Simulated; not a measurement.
input.yaml

```yaml
crystal:
  lattice:
    - [14.0, 0.0, 0.0]
    - [0.0, 14.4, 0.0]
    - [0.0, 0.0, 14.8]
  atoms:
    - { symbol: Pa, position: [0.5, 0.5, 0.5], spin: 3.0 }
  symmetry: { detect: false, time_reversal: true }
hamiltonian:
  xc: r2scan
  pseudopotentials:
    kind: paw
    paw:
      Pa: "pseudopotentials/Pa.paw"
basis:
  ecutwfc: 500
  fft_grid_basis: typed
kpoints:
  mp_grid: { grid: [1, 1, 1], shift: [0, 0, 0] }
magnetization:
  spin_polarized: true
scf:
  occupations: { method: fermi_dirac, width: 0.01 }
```

and its output:

```
band count auto-derived: 16 (N_el = 13.0; filled up to band 7; 12 by the electrons, moments and atoms)
Engine: dft, x86_64-unknown-linux-gnu
Pseudopotentials: kind: paw
Pseudopotential: Pa, paw, valence charge 13, recommended cutoff 500 eV (meta_gga) 
Functional definition: r2SCAN
  parameter k0 = 0.174
  parameter k1 = 0.065
  parameter a1 = 4.9479
  exchange = r2scan_x(k0 = k0, k1 = k1, a1 = a1)
  correlation = r2scan_c
Crystal: 1 atoms, lattice volume = 2983.680 Å³
Basis set: ecut = 500 eV, 75747 PW (Γ), exchange–correlation on 432×432×432 points (64 copies of the dense FFT grid, shifted against one another)
Bands: 16, of which v1, the nominal top of the filled ones, is band 7 counted from 1 (6 counted from 0)
Symmetry: 1 space group operations
k-points: 1
Non-local potential: Pa, projectors of the file, l = 0: 3, l = 1: 2, l = 2: 2, l = 3: 3
PAW form: soft (Blöchl's): semilocal exchange-correlation on the pseudo side does not see the compensation charge
PAW frozen core: Pa, regenerated for the run's functional (the file was generated under x = pbe(κ = 0.804, μ = 0.2195149727645171), c = pbe(β = 0.06672455060314922))
PAW one-centre angular grid: Pa, 2702 points (default); XC on 160 Gauss nodes
Initial density: superposition of atomic densities (neutral atoms: chi_scale 0, normalization atom)
Starting moments: Σ|m| = 3 μB on 1 of 1 site
Initial wavefunctions: pseudopotential atomic-orbital guess
Functional: x = r2scan, c = r2scan; τ floored in thin density (d = 2e-4 eV/Å³)
iter 1 solved again at ethr=1.54e-4 eV; its pass at ethr=3.10e-3 eV (dr2=2.00e-2 eV) is discarded
SCF iter   1: F=—  HF=-13648.943247 eV  |F-HF|=—  |Δ(HF+E_count)|=         —  Δρ=9.35e-4 (↑9.35e-4 ↓3.06e-4)  dr2=2.01e-2  dr2_τ=3.40e-4  dr2_m=9.76e-3  M=3.000 μB ∫|m|=3.001 μB  β_m=1.00  ethr=1.54e-4  ⟨swp⟩=4.0  Hψ=535  notcnv=0
Mixer restart at iter 1: flushing history
automatic band count: the SCF goes on with 24 bands, as 16 were too few: the levels above may hold too much charge
spin=Collinear: Resta preconditioning applied to the charge; magnetization (m = ρ↑ − ρ↓) channel mixes plain (no charge-response kernel on spin).
SCF iter   2: F=—  HF=-13649.002463 eV  |F-HF|=—  |Δ(HF+E_count)|=   5.92e-2  Δρ=6.04e-4 (↑6.04e-4 ↓2.14e-4)  dr2=2.38e-2  dr2_τ=1.19e-4  dr2_m=1.27e-3  M=3.000 μB ∫|m|=3.006 μB  β_m=1.00  ethr=1.54e-4  ⟨swp⟩=6.0  Hψ=141  notcnv=0  κ⁻¹=1.0e0(r=1)
...
SCF iter  32: F=—  HF=-13651.195690 eV  |F-HF|=—  |Δ(HF+E_count)|=   2.02e-5  Δρ=5.26e-6 (↑5.26e-6 ↓3.48e-6)  dr2=9.99e-7  dr2_τ=1.13e-8  dr2_m=6.10e-8  M=3.000 μB ∫|m|=3.760 μB  β_m=1.00  ethr=1.68e-8  ⟨swp⟩=3.0  Hψ=99  notcnv=0  defer=20  κ⁻¹=2.8e-3(r=8)
SCF iter  33: F=—  HF=-13651.195695 eV  |F-HF|=—  |Δ(HF+E_count)|=   5.03e-6  Δρ=3.23e-6 (↑3.23e-6 ↓2.03e-6)  dr2=4.36e-7  dr2_τ=4.25e-9  dr2_m=4.28e-8  M=3.000 μB ∫|m|=3.760 μB  β_m=1.00  ethr=7.69e-9  ⟨swp⟩=3.5  Hψ=94  notcnv=0  defer=20  κ⁻¹=1.4e-3(r=8)
SCF iter  34: F=—  HF=-13651.195699 eV  |F-HF|=—  |Δ(HF+E_count)|=   3.55e-6  Δρ=2.60e-6 (↑2.60e-6 ↓1.49e-6)  dr2=2.33e-7  dr2_τ=2.41e-9  dr2_m=1.79e-8  M=3.000 μB ∫|m|=3.761 μB  β_m=1.00  ethr=3.35e-9  ⟨swp⟩=4.0  Hψ=101  notcnv=0  defer=20  κ⁻¹=2.7e-3(r=8)
SCF iter  35: F=—  HF=-13651.195697 eV  |F-HF|=—  |Δ(HF+E_count)|=   1.96e-6  Δρ=1.88e-6 (↑1.88e-6 ↓1.09e-6)  dr2=1.32e-7  dr2_τ=1.32e-9  dr2_m=1.05e-8  M=3.000 μB ∫|m|=3.760 μB  β_m=1.00  ethr=1.79e-9  ⟨swp⟩=4.5  Hψ=92  notcnv=0  defer=20  κ⁻¹=1.7e-3(r=8)
SCF iter  36: F=—  HF=-13651.195698 eV  |F-HF|=—  |Δ(HF+E_count)|=   1.41e-6  Δρ=1.34e-6 (↑1.34e-6 ↓8.59e-7)  dr2=7.07e-8  dr2_τ=6.71e-10  dr2_m=4.32e-9  M=3.000 μB ∫|m|=3.761 μB  β_m=1.00  ethr=1.02e-9  ⟨swp⟩=3.5  Hψ=88  notcnv=0  defer=20  κ⁻¹=7.3e-4(r=8)
SCF iter  37: F=-13651.195697 eV  HF=-13651.195699 eV  |F-HF|=2.44e-6  |Δ(HF+E_count)|=   9.75e-7  Δρ=1.25e-6 (↑1.25e-6 ↓5.88e-7)  dr2=4.68e-8  dr2_τ=7.82e-10  dr2_m=5.38e-9  M=3.000 μB ∫|m|=3.761 μB  ethr=5.44e-10  ⟨swp⟩=1.0  Hψ=151  notcnv=0
SCF 1 converged in 37 iterations: F = -13651.195697 eV  dr2 = 4.68e-8
WARN: iteration 37: the free energy's least curvature, by which a run leaves a close that is no minimum, was not read, or the SCF from beside it or across a barrier not made, at this close: the run had been asked to end by then. Run the deck again, in a run directory of its own, to have that done
this state was not tested for a lower state beside it, because the mixer in use, unlike msr1, does not test its closes by its own steps (another_mixer; see scf.mixing.algorithm and scf.lower_state_search)
SCF converged after 37 iterations
Magnetization: 3.0000 μB (8.0000 up, 5.0000 down)
Absolute magnetization: 3.7552 μB (∫|ρ↑−ρ↓|, with the PAW one-centre terms)
Spin contamination: 0.3955 ħ² per cell (⟨S²⟩ above its minimum at these occupations)
Per-site moments (μB) at R_I (Å): [(3.000068251630928, 5.775)]
Free energy (F): -13651.195697 eV
Harris-Foulkes:  -13651.195699 eV  (|F-HF|=2.44e-6)
Internal energy: -13651.195697 eV  (E = F + TS)
E sigma→0 (E₀):  -13651.195697 eV
Fermi energy:    -2.493077 eV
--- Per-component energies (eV) ---
  E_band       = -241.964274
  E_kinetic    = 237.595346
  E_local      = -1906.973785  (includes V_loc(G=0)·N_el)
  E_nonlocal   = 216.831007
  E_hartree    = 748.637103
  E_xc         = -204.992122
  E_vxc        = -174.690257  (∫ρ·V_xc dr)
  E_paw        = -12502.870874  (= ΣΔE_a)
  E_vpaw       = -122.420110  (= ΣTr[D̂ρ^β])
  E_aug_tail   = 0.000002  (compensation charges beyond the density's cutoff)
  E_vtau       = 10.420545  (kinetic-family band-sum trace: ∫τ·v_τ [+ j·A + Jᵃ·Aᵃ] dr)
  E_ewald      = -239.619320
  E_core_change = 0.196945  (= ΣΔE_core)
  E_smearing   = -0.000000  (= −TS)
  E_closure    = -0.000000  (closes the sum)
  Σ components = -13651.195697   (vs F -13651.195697, Δ=0.00e0)
--- Band table (eV) ---
  k-point 0 ↑: bands = ["-46.2838", "-22.9028", "-22.8264", "-22.6842", "-4.0640", "-3.0921", "-3.0696", "-2.9923", "-1.9938", "-1.9376", "-1.9275", "-1.7996", "-1.6947", "-1.5958", "-1.5933", "-1.1507", "-0.9683", "-0.7616", "-0.6805", "-0.3397", "0.2183", "0.8013", "0.9413", "1.0346"]
  k-point 0 ↓: bands = ["-45.1788", "-21.9422", "-21.6792", "-21.6438", "-3.6051", "-1.3566", "-1.3519", "-1.1996", "-0.9609", "-0.9451", "-0.8572", "-0.8515", "-0.8204", "-0.5655", "-0.5389", "-0.1379", "-0.1001", "-0.0817", "0.2511", "0.3154", "0.3551", "0.9297", "0.9863", "1.0821"]
Error: SIGTERM received: cancelled ahead of the end of the searches for a lower state and the checks behind the self-consistent cycle: the result that stood is reported, with what was made of it, and may lie above the state on which the run would have ended. A resume of goes on from the state saved last, or from a result that was left at `state.next`, and makes the searches and checks that nothing else bars: give the resume the same folder of runs
Name the folder of runs with --runs-dir
```

The run was cut off at its time limit.

The run behind this was stopped at its time limit after 20 min of wall time on 4 threads of Intel Xeon Platinum 8259CL (Skylake/Cascade Lake). The command was `dft run input.yaml --threads 4 --pin off --max-ram 10240MiB --backend cpu --events-out ev --progress --plain --runs-dir out`. The host was shared, and the program was a development build.
